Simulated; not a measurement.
Level of theory: DFT PBE, scalar-relativistic, plane waves, PAW. All cells share a 420 eV cutoff and Γ-centred k meshes spaced about 0.3 Å⁻¹ or finer (0.25 for metals, 2π included). No spin polarisation in the final relaxations.

All energies are static (0 K, no zero-point motion). All come from trial cells, and lower structures may exist.

Question: Order these relaxed structures of Si3Sb2Te by energy, lowest first, with the energy over the lowest of them.
A.

```
Si Sb Te
1.0
     6.35835   -2.80951    0.00000
     6.35835    2.80951    0.00000
    -1.06225    0.00000    3.97449
Si Sb Te
3 2 1
Direct
  0.41239 0.41239 0.81959
  0.06940 0.06940 0.48005
  0.74120 0.74120 0.14998
  0.92403 0.92403 0.88891
  0.59393 0.59393 0.55498
  0.25942 0.25942 0.23150
```

B.

```
Si Sb Te
1.0
     8.70907   -2.20105    0.00000
     8.70907    2.20105    0.00000
    -3.97549    0.00000    9.79689
Si Sb Te
6 4 2
Direct
  0.63334 0.63334 0.39740
  0.73803 0.73803 0.30714
  0.06594 0.06594 0.08824
  0.93406 0.93406 0.91176
  0.36666 0.36666 0.60260
  0.26197 0.26197 0.69286
  0.64326 0.64326 0.04916
  0.35674 0.35674 0.95084
  0.04117 0.04117 0.31873
  0.95883 0.95883 0.68127
  0.32199 0.32199 0.33806
  0.67801 0.67801 0.66194
```

C.

```
Si Sb Te
1.0
     8.00750   -2.22306    0.00000
     8.00750    2.22306    0.00000
    -3.07194    0.00000    9.89449
Si Sb Te
6 4 2
Direct
  0.61881 0.61881 0.40915
  0.73678 0.73678 0.31805
  0.06278 0.06278 0.09652
  0.93722 0.93722 0.90348
  0.38119 0.38119 0.59085
  0.26322 0.26322 0.68195
  0.33150 0.33150 0.32562
  0.66850 0.66850 0.67438
  0.02335 0.02335 0.32584
  0.97665 0.97665 0.67416
  0.64188 0.64188 0.06497
  0.35812 0.35812 0.93503
```

D.

```
Si Sb Te
1.0
     4.05877    0.00000    0.00000
    -2.02939    3.51500    0.00000
     0.00000    0.00000   11.94035
Si Sb Te
3 2 1
Cartesian
  0.0000 2.3433 1.5639
  0.0000 2.3433 3.8978
  0.0000 0.0000 7.1033
  0.0000 0.0000 0.3615
  2.0294 1.1717 5.0896
  0.0000 2.3433 8.4914
```

Answer: D (0 meV/atom), C (37 meV/atom), B (53 meV/atom), A (118 meV/atom). Forms: D P3m1; C C2/m; B C2/m; A Cm. Counting all near atoms (for each partner element, those within 1.25 times its shortest distance or 1.15 times the sum of covalent radii, where it is the nearest in units of that sum or under 1.3; a plus sign parts groups by distance over the sum of covalent radii; a slash parts the counts of unlike sites): D has Si 4/6, Sb 3/3+3, Te 3; C has Si 4, Sb 3, Te 3; B has Si 4, Sb 3, Te 3; A has Si 5+1, Sb 5/5+1, Te 5. D holds Si–Si pairs (shortest 2.33 Å); C holds Si–Si pairs (shortest 2.35 Å); B holds Si–Si pairs (shortest 2.35 Å) (bonds between like non-metal atoms; other contacts aren't counted). Even the lowest lies +0.14 eV/atom against the elements.

No dispersion correction is applied, so the spacing and binding between layers, chains or molecules are poorly described (P3m1, C2/m at 29.4 Å³/atom, C2/m at 31.3 Å³/atom), and this can change margins and order among such cells. Spin–orbit coupling, which can matter for Sb and Te, is left out. Cells relaxed within their symmetry can be saddle points. Some candidate types were left out of the draw beforehand, so a known form may be missing.

Timing: 8 of the runs behind this (inputs of 6 to 12 atoms; 1 unconverged or failed) lasted 43 s to 15 min of wall time each (median 3.5 min), on one thread of Intel Xeon Platinum 8375C (Ice Lake). Launch command: `dft run input.yaml --threads 1 --pin off --max-ram 2560MiB --backend cpu --events-out ev --progress --plain --runs-dir out`. The hosts were shared with other jobs. The program was a development build.
